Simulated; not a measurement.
The calculation used an electronic-structure code, DFT PBE, scalar-relativistic, plane waves, PAW. All cells share a 420 eV cutoff and Γ-centred k meshes spaced at most about 0.3 Å⁻¹ (about 0.25 or finer for metals, 2π included). Spin is collinear.

Each guess is relaxed in cell and atoms at zero pressure, on a coarse mesh first where it starts far from rest and then on a converged one. The steps can't lower the symmetry of the start, but it can rise. Energies are static (0 K, no zero-point motion).

Two unrelaxed guesses for Na3Ti2O:

A. (collinear spin from parallel moments)

```
Na Ti O
1.0
     3.14527    0.00000    0.00000
     0.00000    3.14527    0.00000
     0.00000    0.00000    9.40344
Na Ti O
3 2 1
Direct
  0.50000 0.50000 0.18374
  0.50000 0.50000 0.50000
  0.50000 0.50000 0.81626
  0.00000 0.00000 0.33426
  0.00000 0.00000 0.66574
  0.00000 0.00000 0.00000
```

B. (collinear spin from parallel moments)

```
Na Ti O
1.0
     4.59680    0.00000    0.00000
     0.00000    4.59680    0.00000
     0.00000    0.00000    5.12118
Na Ti O
3 2 1
Direct
  0.50000 0.50000 0.00000
  0.00000 0.00000 0.50000
  0.50000 0.50000 0.50000
  0.50000 0.00000 0.50000
  0.00000 0.50000 0.50000
  0.00000 0.00000 0.00000
```

Question: Which guess leads to the lower structure, and by how much?

Answer: A ends lower, by 1.16 eV/atom. A: P4/mmm at 15.5 Å³/atom → P4/mmm at 18.9 Å³/atom; B: P4/mmm at 18.0 Å³/atom → P4/mmm at 26.9 Å³/atom. Counting Na or Ti atoms around O (for each partner element, those within 1.25 times its shortest distance or 1.15 times the sum of covalent radii, where it is the nearest in units of that sum or under 1.3), the end of A has O 8 and the end of B has O 2. End of A. Conventional cell: a = 2.759 Å, c = 14.892 Å. Na on a site of symmetry 4mm has 4 O at 2.34 Å, 1 Na at 2.58 Å and 4 Na at 2.76 Å; Ti has 4 Ti at 2.76 Å and 4 Na at 3.53 Å; O has 8 Na at 2.34 Å and 4 O at 2.76 Å; 1 more site not described. End of B. Conventional cell: a = 5.910 Å, c = 4.623 Å. Na on its first site is surrounded by 2 Na at 2.31 Å; around Ti lie 4 Na at 2.96 Å; O has 2 Na at 2.31 Å; 2 more sites not described.

Ends held by symmetry can be saddle points. Neither end is the lowest form computed: that has space group P6/mmm (No. 191) and lies 56 meV/atom below the better end. Even the lowest of the cells shown lies +0.11 eV/atom against the elements. Another magnetic order may lie lower. Some structure types and database cells were kept out of the candidates from the start, so a known form may be missing.
